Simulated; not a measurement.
The cell is Ca2TeS as one 4-atom ordering (P4/mmm) on the rocksalt lattice; cell and atoms were relaxed with r2SCAN. The symmetry is P4/mmm (No. 123, tetragonal); a = 4.297 Å, c = 6.077 Å in the conventional setting, 28.06 Å³ an atom. S has 6 Ca at 3.04 Å; Ca has 2 S at 3.04 Å and 4 Te at 3.04 Å; Te has 6 Ca at 3.04 Å; Ca has 2 Te at 3.04 Å and 4 S at 3.04 Å.

```cif
data_structure
_symmetry_space_group_name_H-M 'P4/mmm'
_symmetry_Int_Tables_number 123
_cell_length_a 4.2973
_cell_length_b 4.2973
_cell_length_c 6.0769
_cell_angle_alpha 90.000
_cell_angle_beta 90.000
_cell_angle_gamma 90.000
_cell_volume 112.22
loop_
_atom_site_label
_atom_site_type_symbol
_atom_site_symmetry_multiplicity
_atom_site_Wyckoff_symbol
_atom_site_fract_x
_atom_site_fract_y
_atom_site_fract_z
_atom_site_occupancy
S1 S 1 a 0.00000 0.00000 0.00000 1
Ca1 Ca 1 b 0.00000 0.00000 0.50000 1
Te1 Te 1 d 0.50000 0.50000 0.50000 1
Ca2 Ca 1 c 0.50000 0.50000 0.00000 1
```

The questions ask for values computed with a plane-wave code on this geometry. These are computed values for a non-magnetic cell that may be hypothetical; none is a measurement.

Q: Is there a gap with PBE, and of what kind?

A: The PBE gap is direct at Γ: 1.78 eV.

Q: How does the gap change from PBE to r2SCAN (6×6×4)?

A: The r2SCAN gap is direct at Γ: 2.20 eV. The gap differs by +0.42 eV from PBE's.

Q: What does HSE06 give for the gap (4×4×4 mesh)?

A: HSE06 gives a direct gap of 2.66 eV at Γ. The gap differs by +0.88 eV from PBE's.

Q: What does PBE0 give for the gap (4×4×4 mesh)?

A: With PBE0 the gap is 3.33 eV and direct, at Γ. The gap differs by +1.55 eV from PBE's.

Q: What does G0W0@PBE with 334 empty bands, a screening cutoff of 120 eV and a 4×4×2 mesh give?

A: 3.25 eV (the shift on the mesh added to PBE's least gap). G0W0 moves the gap on the mesh from 1.77 eV (PBE) to 3.24 eV (direct at Γ). Renormalisation factors Z lie between 0.73 and 0.79. No extrapolation in bands, cutoff or mesh was made for G0W0.

Q: Going by these computed values, what does each step up buy?

A: Taking G0W0@PBE (334 empty bands, 120 eV, 4×4×2), 3.25 eV, as the yardstick (a computed one, not at the basis limit), PBE0 comes nearest, +0.08 eV off, at about 16 times r2SCAN's cost; G0W0 itself took about 19 times r2SCAN's cost. The others: HSE06 -0.59, r2SCAN -1.05, PBE -1.47 eV. The yardstick's own error is a tenth of an eV or more. r2SCAN covers 48 % of the step from PBE to HSE06, while HSE06 needs about 17 times r2SCAN's cost (on a coarser mesh). Among these functionals the gap stays direct.

The meshes of the hybrids are coarse, so their gaps aren't converged to the digits shown.

Cost: 8 timed runs behind this (inputs of 4 atoms) took 12 s to 3.6 min of wall time each (median 37 s), on 2 threads of AMD EPYC 7R43 (Zen 3). Of these: PBE band structure, 12 s; r2SCAN single point, 12 s; PBE relaxation, 15 s; r2SCAN relaxation, 33 s; PBE0 single point, 3.2 min; HSE06 single point, 3.3 min. Launch command: `dft run input.yaml --threads 2 --pin off --max-ram 2211MiB --backend cpu --events-out ev --progress --plain --runs-dir out`. The times give a sense of scale, and aren't a controlled comparison. The hosts were shared, so the times are rough. The program was a development build.
